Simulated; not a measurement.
# Two states of EuAg2Sn2

```xyz
5
Lattice="-0.0678 4.4511 -0.0207 4.7049 -0.0678 0.0330 2.2771 2.2176 -5.9942" Properties=species:S:1:pos:R:3 pbc="T T T"
Eu    2.3898    2.2396   -5.9788
Sn    2.2452    2.2475   -1.3626
Sn    4.6096    4.3817   -4.5310
Ag    2.2914    4.4888   -3.0032
Ag    4.6663    2.2026   -3.0504
```

Method: PBE; PAW, plane waves to 420 eV, 4×4×3 (shifted by 0, 0.5, 0 steps) mesh, fermi-dirac occupations (width 0.0756 eV), atoms fixed.

State A: Eu1 up (collinear spin). State B: no moments (no spin polarisation).

Question: Which state is lower, and how do they differ?

Answer: State A is lower by 1433.5 meV an atom at zero smearing; in free energy at this smearing B lies +1389.4 meV an atom from A.

```json
{"state": "A", "free energy (meV/atom)": "0.0", "largest moment in a small sphere (μB)": "6.79", "net moment (μB/cell)": "6.87", "gap on mesh (eV)": "metal", "pressure (GPa)": "1.2", "largest force (eV/Å)": "0.74"}
{"state": "B", "free energy (meV/atom)": "1389.4", "largest moment in a small sphere (μB)": "0.00", "net moment (μB/cell)": "0.00", "gap on mesh (eV)": "metal", "pressure (GPa)": "-0.2", "largest force (eV/Å)": "0.77"}
```

Origin: a cell with some sites substituted, so it need not be a known compound. Caveats: the k mesh is coarse if the cell is a metal; f shells without a U or exact exchange are poorly placed; open f shell without moments.

Time and hardware: of two timed runs behind this (inputs of 5 atoms), the shorter took 16 s of wall time and the longer 21 s, on one thread (processor not recorded). The program was a development build.
